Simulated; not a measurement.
All numbers below come from DFT PBE, scalar-relativistic, plane waves, PAW. All cells share a 420 eV cutoff and Γ-centred k meshes spaced at most about 0.3 Å⁻¹ (about 0.25 or finer for metals, 2π included). No spin polarisation.

These are static total energies at zero pressure.

Two forms of MgSn2N2 were relaxed alike.

A.

```
Mg Sn N
1.0
     3.25684    0.00000    0.00000
    -1.62842    2.82050    0.00000
     0.00000    0.00000    9.12007
Mg Sn N
1 2 2
Cartesian
  0.0000 0.0000 0.0000
  1.6284 0.9402 2.6232
  0.0000 1.8803 6.4969
  0.0000 1.8803 1.3210
  1.6284 0.9402 7.7990
```

B.

```
Mg Sn N
1.0
    -3.08227    4.84086    2.99681
     3.08227   -4.84086    2.99681
     3.08227    4.84086   -2.99681
Mg Sn N
2 4 4
Direct
  0.75000 0.75000 0.00000
  0.25000 0.25000 0.00000
  0.33900 0.04863 0.38763
  0.16100 0.54863 0.70962
  0.83900 0.45137 0.29038
  0.66100 0.95137 0.61237
  0.85891 0.11185 0.97076
  0.35891 0.38815 0.74706
  0.64109 0.61185 0.25294
  0.14109 0.88815 0.02925
```

Question: Which would you expect to be lower, and how large is the difference?

Answer: A is lower, by 108 meV/atom. A has space group P-3m1 (No. 164), 16.8 Å³/atom and a gap of 0.89 eV on its mesh; B has space group Ibam (No. 72), 17.9 Å³/atom and no gap. Counting N atoms around Mg and Sn (those within 1.25 times the shortest such distance or 1.15 times the sum of covalent radii), A has Mg 6, Sn 3 and B has Mg 4, Sn 2. Both come from invented guesses.

Weakly bound directions are ill-defined at this level, which has no dispersion term (P-3m1), and this can change margins and order among such cells. Kohn–Sham gaps at this level usually fall short of measured ones. The zero gap of Ibam may come from the functional, which often closes small gaps. Cells relaxed within their symmetry can be saddle points.
